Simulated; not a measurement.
Method: DFT PBE, scalar-relativistic, plane waves, PAW. All cells share a 420 eV cutoff and Γ-centred k meshes spaced about 0.3 Å⁻¹ or finer (0.25 for metals, 2π included). No spin polarisation.

All energies are static (0 K, no zero-point motion).

Two forms of Ta₃BiO₃ were relaxed alike.

A.

```cif
data_structure
_symmetry_space_group_name_H-M 'P4mm'
_symmetry_Int_Tables_number 99
_cell_length_a 3.6497
_cell_length_b 3.6497
_cell_length_c 10.0928
_cell_angle_alpha 90.000
_cell_angle_beta 90.000
_cell_angle_gamma 90.000
_cell_volume 134.44
loop_
_atom_site_label
_atom_site_type_symbol
_atom_site_symmetry_multiplicity
_atom_site_Wyckoff_symbol
_atom_site_fract_x
_atom_site_fract_y
_atom_site_fract_z
_atom_site_occupancy
Ta1 Ta 1 a 0.00000 0.00000 0.25120 1
Ta2 Ta 1 a 0.00000 0.00000 0.67266 1
Ta3 Ta 1 b 0.50000 0.50000 0.35735 1
Bi1 Bi 1 b 0.50000 0.50000 0.06249 1
O1 O 2 c 0.00000 0.50000 0.72845 1
O2 O 1 a 0.00000 0.00000 0.48454 1
```

B.

```cif
data_structure
_symmetry_space_group_name_H-M 'P1'
_symmetry_Int_Tables_number 1
_cell_length_a 5.1010
_cell_length_b 5.1555
_cell_length_c 5.3884
_cell_angle_alpha 63.144
_cell_angle_beta 70.119
_cell_angle_gamma 67.616
_cell_volume 114.45
loop_
_atom_site_label
_atom_site_type_symbol
_atom_site_symmetry_multiplicity
_atom_site_Wyckoff_symbol
_atom_site_fract_x
_atom_site_fract_y
_atom_site_fract_z
_atom_site_occupancy
Ta1 Ta 1 a 0.55940 0.15766 0.56370 1
Ta2 Ta 1 a 0.50731 0.81295 0.15258 1
Ta3 Ta 1 a 0.28670 0.63559 0.83561 1
Bi1 Bi 1 a 0.94214 0.56232 0.49618 1
O1 O 1 a 0.32138 0.98474 0.45975 1
O2 O 1 a 0.84524 0.91076 0.84852 1
O3 O 1 a 0.55224 0.42158 0.12925 1
```

Question: Which would you expect to be lower, and how large is the difference?

Answer: B is lower, by 136 meV/atom. A has space group P4mm (No. 99), 19.2 Å³/atom and no gap on its mesh; B has space group P1 (No. 1), 16.3 Å³/atom and no gap. Counting O atoms around Bi and Ta (those within 1.25 times the shortest such distance or 1.15 times the sum of covalent radii, 1.27 where that leaves under three; the shortest distance is added where it exceeds 1.18 times the sum of covalent radii; a slash parts the counts of unlike sites), A has Ta 1/4 from 2.9 Å/5, Bi 4 from 3.8 Å and B has Ta 3, Bi 8 from 2.9 Å. In A, around Ta on its first site lie 1 O at 2.36 Å, 4 Ta at 2.79 Å and 4 Bi at 3.21 Å; around Bi lie 1 Ta at 2.98 Å, 4 Ta at 3.21 Å, 4 Bi at 3.65 Å and 4 O at 3.83 Å; O on a site of symmetry 2mm is surrounded by 2 Ta at 1.91 Å, 4 O at 2.58 Å, 2 O at 3.06 Å, 4 O at 3.65 Å and 2 Bi at 3.83 Å; 3 more sites not described. In B, Ta on its first site has 3 O at 2.08–2.12 Å, 1 Ta at 2.83 Å, 3 Ta at 3.04–3.07 Å and 3 Bi at 3.05–3.20 Å; around Bi lie 8 Ta at 2.91–3.31 Å and 8 O at 2.92–3.33 Å; O on its first site has 3 Ta at 2.01–2.08 Å, 2 O at 2.57–2.64 Å, 1 Bi at 2.92 Å, 1 Bi at 3.10 Å and 1 Bi at 3.33 Å; 4 more sites not described. Both come from trial cells of a structure search, whose lowest cell (Cm, 17.5 Å³/atom) lies 103 meV/atom below the lower of the two.

Weakly bound directions are ill-defined at this level, which has no dispersion term (P4mm), and this can change margins and order among such cells. These runs have no spin–orbit coupling, which can matter for Bi and Ta. The zero gap of P1 may come from the functional, which often closes small gaps, or the cell may be a true semimetal. Trial moments fell under 0.15 μB along the way in P4mm; another start might hold them. Cells relaxed within their symmetry can be saddle points. Some types were kept out of the candidates beforehand, so the set may lack a known form.

Wall-clock times with 7 atoms in the input, where recorded: PBE single point (2 runs), 20 to 26 s each; PBE cell relaxation (3 runs), 77 s to 5.4 min each. They ran on one thread of Intel Xeon 6975P-C (Granite Rapids). Launch command: `dft run input.yaml --threads 1 --pin off --max-ram 2560MiB --backend cpu --events-out ev --progress --plain --runs-dir out`. The times give a sense of scale, and aren't a controlled comparison. The hosts were shared with other jobs. The program was a development build.
